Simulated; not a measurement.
Ru (hcp type), DFT, r2SCAN, all-electron LAPW, scalar-relativistic, on 1 thread of Intel(R) Xeon(R) Platinum 8488C (Sapphire Rapids) (shared host).

Command: `dft run input.yaml --threads 1 --pin off --max-ram 2048MiB --backend cpu --events-out ev --progress --plain --runs-dir out`

```yaml
crystal:
  lattice:
    - [2.0544987228, 0.0, 0.0]
    - [-1.0272493614, 1.779248086, 0.0]
    - [0.0, 0.0, 3.3223577858]
  atoms:
    - { symbol: Ru, position: [0.3333333333, 0.6666666667, 0.25] }
    - { symbol: Ru, position: [0.6666666667, 0.3333333333, 0.75] }
kpoints:
  mp_grid: { grid: [16, 16, 9] }
  band_path:
    path:
      - [0.0, 0.0, 0.0]
      - [0.5, 0.0, 0.0]
      - [0.3333333333, 0.3333333333, 0.0]
      - [0.0, 0.0, 0.0]
      - [0.0, 0.0, 0.5]
      - [0.5, 0.0, 0.5]
      - [0.3333333333, 0.3333333333, 0.5]
      - [0.0, 0.0, 0.5]
      - [0.5, 0.0, 0.5]
    npoints: 8
scf:
  occupations: { method: fermi_dirac, width: 0.08 }
hamiltonian:
  xc: r2scan
  pseudopotentials: { kind: all_electron, lapw: { basis_error: 0.001 } }
output:
  forces: true
  stress: true
  eigenvalues: true
  populations: true
  dos: { projected: true, de: 0.2, e_range: [-14, 8] }
```

Q: How large is the problem that the program sets up?

A: 150 irreducible k-points, 287 plane waves at Γ, 41 bands.

Q: About how long does it take, and how much memory?

A: 54 s of wall time for 7 SCF iterations, with a peak of 0.7 GiB. Times on shared machines scatter by tens of per cent.
